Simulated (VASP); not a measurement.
# MgO: work function with PBEsol

MgO, a slab with vacuum:

```
CELL_PARAMETERS angstrom
2.97542 0.00000 0.00000
0.00000 4.20788 0.00000
0.00000 0.00000 24.41400
ATOMIC_POSITIONS crystal
Mg 0.00000 0.00000 0.29173
Mg 0.50000 0.50000 0.34449
Mg 0.00000 0.00000 0.40955
Mg 0.50000 0.50000 0.46891
Mg 0.00000 0.00000 0.53109
Mg 0.50000 0.50000 0.59045
Mg 0.00000 0.00000 0.65551
Mg 0.50000 0.50000 0.70827
O 0.00000 0.50000 0.28823
O 0.50000 0.00000 0.34686
O 0.00000 0.50000 0.40871
O 0.50000 0.00000 0.46943
O 0.00000 0.50000 0.53057
O 0.50000 0.00000 0.59129
O 0.00000 0.50000 0.65314
O 0.50000 0.00000 0.71177
```

The cell was built by a generator and needn't be a form met in nature.

```json
{
  "Program": "VASP 6.6.1",
  "Task": "work function",
  "Functional": "PBEsol",
  "Potentials or basis": "VASP PAW PBE potentials, release 64 (Mg, O)",
  "Cutoff": "520 eV",
  "k mesh": "9 × 6 × 1",
  "Occupations": "gaussian, width 0.03 eV",
  "Spin": "no spin polarisation",
  "Dipole correction": "yes",
  "Further INCAR settings": "ALGO = Normal; EDIFF = 1e-07"
}
```

```yaml
Largest_force: 0.010 eV/Å
Band_gap_on_the_k_mesh: 2.13 eV, direct
Ionisation_potential_of_the_upper_face: 4.67 eV
```

Forces in eV/Å, atoms in the order of the input:
```
Mg   0.000  0.000  0.006
Mg   0.000  0.000  0.004
Mg   0.000  0.000  0.010
Mg   0.000  0.000 -0.002
Mg   0.000  0.000  0.002
Mg   0.000  0.000 -0.010
Mg   0.000  0.000 -0.004
Mg   0.000  0.000 -0.006
O    0.000  0.000 -0.007
O    0.000  0.000 -0.008
O    0.000  0.000  0.000
O    0.000  0.000 -0.002
O    0.000  0.000  0.002
O    0.000  0.000  0.000
O    0.000  0.000  0.008
O    0.000  0.000  0.007
```

Levels at points of the mesh, in eV from the valence-band top:
| k point | band 28 | band 29 | band 30 | band 31 | band 32 | band 33 | band 34 | band 35 | band 36 | band 37 |
| --- | --- | --- | --- | --- | --- | --- | --- | --- | --- | --- |
| (0.00, 0.00, 0.00) | -1.13 | -0.96 | -0.95 | 0.00 | 0.00 | 2.13 | 2.26 | 4.37 | 4.80 | 4.98 |
| (0.00, 0.50, 0.00) | -1.41 | -0.97 | -0.97 | -0.10 | -0.10 | 3.37 | 3.37 | 6.09 | 6.09 | 6.82 |

Run time: 2.2 min on 4 MPI ranks on Intel(R) Xeon(R) Platinum 8259CL CPU @ 2.50GHz (Skylake/Cascade Lake) (shared host), peak memory 0.47 GiB a rank.

Caveat: the PAW data sets were made with another functional, which shifts forces and pressure a little. A hybrid or GW would open this gap; PBEsol tends to underestimate it.
